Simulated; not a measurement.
## A disordered cell of LaNbO4 beside its crystal

All numbers are calculated (PBEsol, no spin polarisation, no spin-orbit coupling; PAW set soft_2, 420 eV), not measured. The crystal was solved on a k mesh of 6×6×6 points, the disordered cell on 2×2×2.

The crystal, relaxed (space group 88):

```cif
data_structure
_symmetry_space_group_name_H-M 'P 1'
_symmetry_Int_Tables_number 1
_cell_length_a 6.8900
_cell_length_b 6.8900
_cell_length_c 6.8900
_cell_angle_alpha 134.129
_cell_angle_beta 134.129
_cell_angle_gamma 66.887
_cell_volume 165.79
loop_
_atom_site_label
_atom_site_type_symbol
_atom_site_fract_x
_atom_site_fract_y
_atom_site_fract_z
_atom_site_occupancy
Nb1 Nb 0.25000 0.75000 0.50000 1
Nb2 Nb 0.50000 0.50000 0.00000 1
La1 La 0.75000 0.25000 0.50000 1
La2 La 0.00000 0.00000 0.00000 1
O1 O 0.09398 0.00120 0.42099 1
O2 O 0.58021 0.67299 0.57901 1
O3 O 0.75120 0.83021 0.40722 1
O4 O 0.42299 0.34398 0.59278 1
O5 O 0.65602 0.24880 0.07901 1
O6 O 0.16979 0.57701 0.92099 1
O7 O 0.99880 0.41979 0.09278 1
O8 O 0.32701 0.90602 0.90722 1
```

18 atoms were packed at random into a cubic cell of 22 % more volume than the crystal, run there for 480 fs with a thermostat set to 3794 K, cooled for 480 fs (to 430 K at the end) and relaxed with the volume free. That is too short for the atoms to find their places (mean square shift in the hot run: La 0.5, Nb 1.0, O 1.7 Å²), so the result is one frozen random packing, not an equilibrated glass.

Q: How do coordination, energy and volume compare with the crystal's?

A: 

| neighbours | within (Å) | crystal, mean (range) | disordered, mean (range) | mean distance, crystal (Å) | mean distance, disordered (Å) |
| --- | --- | --- | --- | --- | --- |
| O around Nb | 2.43 | 4.0 | 5.7 (5 to 6) | 1.87 | 1.98 |
| O around La | 3.23 | 8.0 | 7.0 (6 to 8) | 2.48 | 2.54 |

The disordered cell lies 0.24 eV an atom above the crystal and takes 21 % more volume. That lies within a few per cent of the volume it was packed at and isn't the density of an equilibrated glass. Its gap on the mesh is 3.28 eV, against 4.16 eV in the crystal. Bader charges: La 2.08 to 2.12 e, Nb 2.64 to 2.67 e, O -1.22 to -1.14 e.

The disordered cell:

```
LaNbO4 disordered
1.0
     6.7099    0.0000    0.0000
     0.0000    6.7099    0.0000
     0.0000    0.0000    6.7099
La Nb O
3 3 12
Direct
  0.9754 0.2437 0.1486
  0.9083 0.4573 0.6767
  0.5223 0.8941 0.6653
  0.4258 0.3877 0.8773
  0.3974 0.4516 0.4211
  0.7317 0.6911 0.1794
  0.4608 0.7259 0.3496
  0.7247 0.4389 0.3308
  0.8284 0.9423 0.2148
  0.1989 0.2258 0.8491
  0.9432 0.5769 0.0321
  0.5562 0.6736 0.9524
  0.7910 0.7486 0.5903
  0.1379 0.3277 0.4461
  0.6785 0.2639 0.9180
  0.3554 0.3881 0.1496
  0.3180 0.5833 0.6779
  0.5198 0.2662 0.5953
```

Caveats: relaxed at the zone centre alone, so forces of up to 0.5 eV/Å are left on the mesh used here; the cell was held cubic, which leaves uneven stresses of up to 6.1 GPa; one small cell; the crystal itself isn't shown to be the stable phase.

Wall times, where recorded: PBEsol cell relaxation (3 runs, 12 to 18 atoms), 15 to 20 s each; PBEsol single point (18 atoms), 21 s; PBEsol dynamics run (2 runs, 18 atoms), 2.6 to 2.7 min each. They ran on 8 threads of Arm Neoverse V2. Launch command: `dft run input.yaml --threads 8 --pin off --max-ram 14336MiB --backend cpu --events-out ev --progress --plain --runs-dir out`. This isn't a like-for-like benchmark. The hosts were shared, and the program was a development build.
